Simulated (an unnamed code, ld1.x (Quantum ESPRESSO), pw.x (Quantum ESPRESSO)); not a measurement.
# From atom to crystal: ultrasoft potential for Mo (Z = 42)

```
Element                 : molybdenum (Mo)
Generator               : ld1.x (Quantum ESPRESSO) 7.5
Type                    : ultrasoft
Functional              : PBE
Relativity              : scalar-relativistic
Frozen core             : [Ar] 3d10
Valence charge          : 14
Reference configuration : 4s2 4p6 4d5 5s1 5p0
Partial waves           : 4s (bound): rcut 1.50, rcutus 2.00 bohr; 5s (bound): rcut 1.50, rcutus 2.00 bohr; 4p (bound): rcut 1.65, rcutus 2.05 bohr; 5p (bound, empty): rcut 1.65, rcutus 2.05 bohr; 4d (bound): rcut 1.60, rcutus 1.80 bohr; 4d channel at 1.35 Ry: rcut 1.60, rcutus 1.80 bohr
Local potential         : all-electron potential smoothed inside 1.50 bohr (lloc = -2)
Core correction         : a·sin(br)/r model core, default radius (core density twice the valence density)
Augmentation charge     : PSQ, inside the norm-conserving radii
```

Atomic tests: largest excitation error: -66 meV (all-electron minus pseudo) for 4s1 4p6 4d5 5s1 5p0, out of 7 test configurations; lowest eigenvalue of the overlap operator: -7.85 (p channel); it is negative, so in a basis up to 400 Ry S is not positive definite; density cutoff estimated by the generator: 160 Ry.

Crystal test: fcc Mo in pw.x 7.5, no spin, 14³ k-points, Fermi–Dirac smearing 0.01 Ry, cutoffs 60/480 Ry. The lattice is a test structure that the element need not adopt, and mesh and smearing are coarse.

pw.x input:

```
&control
  calculation='scf', prefix='x', pseudo_dir='./', outdir='./tmp', tstress=.true., disk_io='low'
/
&system
  ibrav=0, nat=1, ntyp=1, ecutwfc=60, ecutrho=480, nbnd=15,
  occupations='smearing', smearing='fd', degauss=0.01
/
&electrons
  conv_thr=1e-09, mixing_beta=0.4, electron_maxstep=70
/
ATOMIC_SPECIES
Mo 1.0 Mo.UPF
CELL_PARAMETERS angstrom
  0.00000000 2.00112437 2.00112437
  2.00112437 0.00000000 2.00112437
  2.00112437 2.00112437 0.00000000
ATOMIC_POSITIONS crystal
Mo 0.0000 0.0000 0.0000
K_POINTS automatic
14 14 14 0 0 0
```

```bash
pw.x < Mo.scf.in > Mo.scf.out
```

How does the run end?

Failed (cdiaghg: S matrix not positive definite). The atomic test gives a lowest overlap eigenvalue of -7.85 in the p channel. The ghost test of this file was not conclusive. Its overlap operator is not positive definite. The log shows:

```
Message from routine setup:
     using ibrav=0 with symmetry is DISCOURAGED, use correct ibrav instead
     lattice parameter (alat)  =       5.3480  a.u.
     unit-cell volume          =     108.1556 (a.u.)^3
     number of electrons       =        14.00
     number of Kohn-Sham states=           15
     kinetic-energy cutoff     =      60.0000  Ry
     charge density cutoff     =     480.0000  Ry
     scf convergence threshold =      1.0E-09
     Exchange-correlation= PBE
     number of k points=   104  Fermi-Dirac smearing, width (Ry)=  0.0100
     Error in routine cdiaghg (26):
     S matrix not positive definite
```
